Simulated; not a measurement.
# NaYSe2: the cost of one run

Program: an electronic-structure code. Level of theory: DFT PBE, scalar-relativistic, plane waves, PAW. These are calculated values, not measurements.

1 further run of the same task is left out (it didn't finish).

### Step 1. The structure to begin with

It takes space group R-3m (No. 166, trigonal). Conventional cell: a = 4.124 Å, b = 4.124 Å, c = 20.766 Å, α = 90.00°, β = 90.00°, γ = 120.00°. Around Na (site symmetry -3m) lie 6 Se at 3.02 Å. Y (site symmetry -3m) is surrounded by 6 Se at 2.87 Å. Around Se (site symmetry 3m) lie 3 Y at 2.87 Å and 3 Na at 3.02 Å.

Coordinates:

```
CELL_PARAMETERS angstrom
2.06186 1.19041 6.92216
-2.06186 1.19041 6.92216
0.00000 -2.38083 6.92216
ATOMIC_POSITIONS crystal
Na 0.00000 0.00000 0.00000
Y 0.50000 0.50000 0.50000
Se 0.75596 0.75596 0.75596
Se 0.24404 0.24404 0.24404
```

The structure comes from the Materials Project (structure only).

### Step 2. A distortion that keeps the symmetry

What differs from the listed cell: strain xx, yy, zz, yz, xz, xy = +1.9, +1.9, +0.4, +0.0, +0.0, +0.0 %; atoms moved by 0.15 Å root mean square, at most 0.21 Å.

input.yaml reads:

```yaml
crystal:
  lattice:
    - [2.1000842253, 1.2124841929, 6.9466636636]
    - [-2.1000842253, 1.2124841929, 6.9466636636]
    - [0.0, -2.4249683856, 6.9466636636]
  atoms:
    - { symbol: Na, position: [0.0, 0.0, 0.0] }
    - { symbol: "Y", position: [0.5, 0.5, 0.5] }
    - { symbol: Se, position: [0.7661754987, 0.7661754987, 0.7661754987] }
    - { symbol: Se, position: [0.2338245013, 0.2338245013, 0.2338245013] }
basis:
  ecutwfc: 420
kpoints:
  mp_grid: { grid: [9, 9, 9] }
hamiltonian:
  xc: pbe
scf:
  occupations: { method: gaussian, width: 0.02 }
output:
  forces: true
  stress: true
  eigenvalues: true
```

Launch:

```bash
> dft run input.yaml --threads 1 --pin off --max-ram 1331MiB --backend cpu --events-out ev --progress --plain --runs-dir out
```

**Question.** How long does this run take on 1 thread of an x86-64 CPU, shared host, and how much memory does it need?

About 24 s, with a peak of 0.53 GiB.
